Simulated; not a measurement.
## Structure optimisation: germanium, A15

All numbers below come from an electronic-structure code, DFT, LDA (PW92), plane waves (420 eV) with PAW, scalar-relativistic. (PAW data from PBE, frozen cores regenerated.)

k-point mesh 5×5×5, Fermi-Dirac smearing 0.1 eV, no spin polarisation. Cell and atoms relax.

Starting structure:

```yaml
crystal:
  lattice:
    - [5.3590374343, 0.0, 0.0]
    - [0.0, 5.3590374343, 0.0]
    - [0.0, 0.0, 5.3590374343]
  atoms:
    - { symbol: Ge, position: [0.0, 0.0, 0.0] }
    - { symbol: Ge, position: [0.5, 0.5, 0.5] }
    - { symbol: Ge, position: [0.25, 0.0, 0.5] }
    - { symbol: Ge, position: [0.75, 0.0, 0.5] }
    - { symbol: Ge, position: [0.5, 0.25, 0.0] }
    - { symbol: Ge, position: [0.5, 0.75, 0.0] }
    - { symbol: Ge, position: [0.0, 0.5, 0.25] }
    - { symbol: Ge, position: [0.0, 0.5, 0.75] }
hamiltonian:
  xc: lda
  pseudopotentials:
    kind: paw
    paw:
      Ge: "pseudopotentials/Ge.paw"
basis:
  ecutwfc: 420
  fft_grid_basis: typed
kpoints:
  mp_grid: { grid: [5, 5, 5], shift: [0, 0, 0] }
magnetization:
  spin_polarized: false
scf:
  occupations: { method: fermi_dirac, width: 0.1 }
relax:
  max_steps: 60
  f_tol: 0.01
  cell: {}
```

Task: The pressure at the start is -2.7 GPa. By how much does the volume change?

Result: From 19.24 to 18.49 Å³ per atom, -3.9 %. The final cell has a = 5.289 Å.

Task: How much energy does the relaxation gain?

Result: 6.5 meV per atom.

Timing: the run behind this (8 atoms in its input) took 22 s of wall time on 2 threads (processor not recorded). The program was a development build.
